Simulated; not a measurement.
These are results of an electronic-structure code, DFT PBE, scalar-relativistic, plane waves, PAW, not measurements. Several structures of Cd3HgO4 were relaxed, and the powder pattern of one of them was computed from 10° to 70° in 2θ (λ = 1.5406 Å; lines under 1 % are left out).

Cu Kα1 powder pattern (kinematic, no thermal factors).
2θ (°) (relative intensity): 15.74 (12), 19.37 (4), 24.95 (3), 25.66 (2), 30.25 (8), 31.78 (88), 31.86 (2), 32.35 (83), 36.10 (100), 39.12 (3), 39.32 (39), 41.29 (3), 41.35 (3), 47.13 (1), 47.38 (1), 48.50 (1), 51.20 (17), 52.74 (16), 54.43 (58), 55.39 (1), 58.38 (2), 61.88 (28), 62.90 (26), 66.41 (15), 66.59 (11), 66.92 (11), 67.59 (1), 67.72 (15)

Question: Which structure gives it?
A. Space group P4/mmm (No. 123), tetragonal, a = 3.389 Å, c = 9.690 Å. Cd on a site of symmetry 4mm is surrounded by 6 O at 2.39–2.46 Å; around Hg lie 6 O at 2.40–2.48 Å; O on a site of symmetry 4/mmm has 4 Hg at 2.40 Å and 2 Cd at 2.46 Å; 3 more sites not described.
B. Space group Cmmm (No. 65), orthorhombic, a = 7.131 Å, b = 9.158 Å, c = 3.469 Å. Cd on a site of symmetry 2/m has 2 O at 2.30 Å and 4 O at 2.49 Å; Hg has 2 O at 2.15 Å and 4 O at 2.67 Å; O on a site of symmetry 2mm has 4 Cd at 2.30–2.32 Å and 2 Hg at 2.67 Å; 2 more sites not described.
C. Space group Pmmm (No. 47), orthorhombic, a = 3.407 Å, b = 4.780 Å, c = 6.830 Å. Cd on a site of symmetry mm2 is surrounded by 6 O at 2.39–2.43 Å; around Hg lie 6 O at 2.39–2.47 Å; around O on a site of symmetry mmm lie 2 Hg at 2.39 Å and 4 Cd at 2.43 Å; 3 more sites not described.

Answer: B. Its strongest line, at 2θ = 36.10°, has d = λ/(2 sin θ) = 2.486 Å and is the (2 0 1) reflection of the conventional Cmmm cell with a = 7.131 Å, b = 9.158 Å, c = 3.469 Å. The others have their strongest lines at 32.2° (A); 37.2° (C).

The cells needn't be stable.
